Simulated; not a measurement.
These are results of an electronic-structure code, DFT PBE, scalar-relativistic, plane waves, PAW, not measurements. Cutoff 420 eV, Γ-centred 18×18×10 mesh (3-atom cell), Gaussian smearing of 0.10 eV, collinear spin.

Formation energies are uncorrected and count from the elements' standard states at the same level.

Task: Give a relaxed trial structure of a trigonal metal that holds O and 1 more element, with a formation energy near −2.19 eV/atom, a density near 3.5 g/cm³ and a net moment near 0.3 μB per atom, in a cell of 3 atoms.

Result: VO₂, space group P-3m1 (No. 164). V has 6 O at 1.94 Å; O is surrounded by 3 V at 1.94 Å.

```yaml
crystal:
  lattice:
    - [2.88434, 0.00000, 0.00000]
    - [-1.44217, 2.49791, 0.00000]
    - [0.00000, 0.00000, 5.47654]
  atoms:
    - { symbol: V, position: [0.00000, 0.00000, 0.50000] }
    - { symbol: O, position: [0.66667, 0.33333, 0.31816] }
    - { symbol: O, position: [0.33333, 0.66667, 0.68184] }
```

The volume per atom is 13.2 Å³ and the density is 3.5 g/cm³. The energy over the elements is −2.19 eV/atom and the gap on the 18×18×10 mesh of the 3-atom cell is 0 eV (a metal). The net moment per atom is 0.33 μB and the moment by site is V 0.8 μB.

The cell was found from a structure generator's guess, not taken from experiment. The answer needn't be unique; the calculation gave this one.

No dispersion correction is applied, so the spacing and binding between layers, chains or molecules are poorly described. In such compounds of V a zero gap at this level may well be an artefact, since no Hubbard U is applied. Another magnetic order may lie lower. A structure relaxed within its symmetry needn't be a true minimum. Site moments count only spheres around the atoms; the net moment includes the space between them.

Wall-clock times with 3 atoms in the input, where recorded: PBE single point, 3.7 s; PBE cell relaxation (2 runs), 28 s to 7.9 min each. They ran on one thread of Arm Neoverse V1. Launch command: `dft run input.yaml --threads 1 --pin off --max-ram 2048MiB --backend cpu --events-out ev --progress --plain --runs-dir out`. Each time covers all that its run computed. The hosts were shared with other jobs. The program was a development build.
